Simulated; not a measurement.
LiCl as a honeycomb monolayer was relaxed with 4 functionals in a PAW code, cell and atoms free, the symmetry of the start kept (meshes: PBE 12×12×1, r2SCAN 6×6×1, PBEsol 6×6×1, LDA 6×6×1). Values at 0 K without nuclear motion; spin polarisation is off, and the phase may be a hypothetical one.

The PBEsol result:
```xyz
2
Lattice="3.9317 0.0000 0.0000 -1.9658 3.4049 0.0000 0.0000 0.0000 24.6000" Properties=species:S:1:pos:R:3 pbc="T T F"
Li    0.0000    2.2700    8.2000
Cl    1.9658    1.1350    8.2000
```
Periodic in the plane only; c spans the vacuum.

In-plane lattice: a = 3.932 Å, b = 3.932 Å, γ = 120.0°; thickness between the outer nuclei 0.00 Å. Around Li lie 3 Cl at 2.27 Å; around Cl lie 3 Li at 2.27 Å.

Q: What lattice does r2SCAN give?

A: a = 3.947 Å; the area differs by +0.8 % from PBEsol's. Around Li lie 3 Cl at 2.28 Å; around Cl lie 3 Li at 2.28 Å.

Q: What lattice does PBE give?

A: a = 3.957 Å; the area differs by +1.3 % from PBEsol's. Around Li lie 3 Cl at 2.28 Å; around Cl lie 3 Li at 2.28 Å.

Q: Held at the r2SCAN cell, what mean stress do LDA and PBE find, and does its sign point to their own minimum?

A: Yes. LDA -0.68 N/m, and its relaxed area is -4.4 % from r2SCAN's; PBE +0.12 N/m, and its relaxed area is +0.5 % from r2SCAN's. Compression counts positive, so a positive stress asks for a larger cell.

Cost: 6 timed runs behind this (inputs of 2 atoms) took 3.4 to 13 s of wall time each (median 11 s), on 2 threads of AMD EPYC 7R13 (Zen 3), plus one NVIDIA H100 GPU for 4 of the runs. Of these: LDA single point, 3.4 s on 2 threads; PBE relaxation, 13 s on one NVIDIA H100 GPU, with 2 threads. This isn't a like-for-like benchmark. The hosts were shared, and the program was a development build.
